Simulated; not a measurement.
# MoSTe: the cell at several levels of theory

One table from this session's results is given with a row withheld; the runs are named, their logs left out.

Program: an electronic-structure code. PAW datasets, plane waves, zero pressure. No spin polarisation and no zero-point or thermal motion; the cell was built from a prototype and may be hypothetical.

## The system as given

The sheet's in-plane cell has a = 3.714 Å, b = 3.714 Å (γ = 120.0°), and its outermost atoms lie 3.63 Å apart along the normal. Near Mo stand 3 S at 2.81 Å and 3 Te at 2.81 Å; near S stand 3 Mo at 2.81 Å; near Te stand 3 Mo at 2.81 Å.

Structure file:

```xyz
3
Lattice="3.7144 0.0000 0.0000 -1.8572 3.2168 0.0000 0.0000 0.0000 18.0000" Properties=species:S:1:pos:R:3 pbc="T T F"
Mo    0.0000    2.1445    9.0000
S     1.8572    1.0723   10.8133
Te    1.8572    1.0723    7.1867
```
The sheet repeats along a and b alone.

Set-up of the first run:

input.yaml reads:

```yaml
crystal:
  lattice:
    - [3.71441726, 0.0, 0.0]
    - [-1.85720863, 3.2167797074, 0.0]
    - [0.0, 0.0, 18.0]
  atoms:
    - { symbol: Mo, position: [0.3333333333, 0.6666666667, 0.5] }
    - { symbol: S, position: [0.6666666667, 0.3333333333, 0.6007409756] }
    - { symbol: Te, position: [0.6666666667, 0.3333333333, 0.3992590244] }
  periodic: [true, true, false]
kpoints:
  mp_grid: { grid: [12, 12, 1] }
hamiltonian:
  xc: pbe
scf:
  occupations: { method: fermi_dirac, width: 0.02 }
relax:
  f_tol: 0.005
  cell: {}
```

Among the steps run: Relaxing with PBE; Relaxing with r2SCAN; PBEsol: cell and atoms; LDA: cell and atoms; Relaxing with HSE06.

One table of the session follows, with a row left open; its other results are not shown here.

```
 level  a (Å)  area (Å²/atom)
   PBE  3.367           3.273
r2SCAN  3.368           3.274
PBEsol      ?               ?
   LDA  3.293           3.130
 HSE06  3.329           3.199
```

Q: Estimate the row for PBEsol from the others.

As computed: a (Å): 3.314; area (Å²/atom): 3.170. In the column «a (Å)» it lies between LDA (3.293) and HSE06 (3.329).

In words: The first relaxation changed the area by -17.8 % from the start. The area spreads over 4.6 % between the levels. LDA's area lies 4.4 % below PBE's. The meshes differ: PBE 12×12×1, r2SCAN 12×12×1, PBEsol 12×12×1, LDA 12×12×1, HSE06 6×6×1.

To keep in mind: Warnings in the runs' records: band table not solved further, slab cell height set, xc potential rough in thin density.
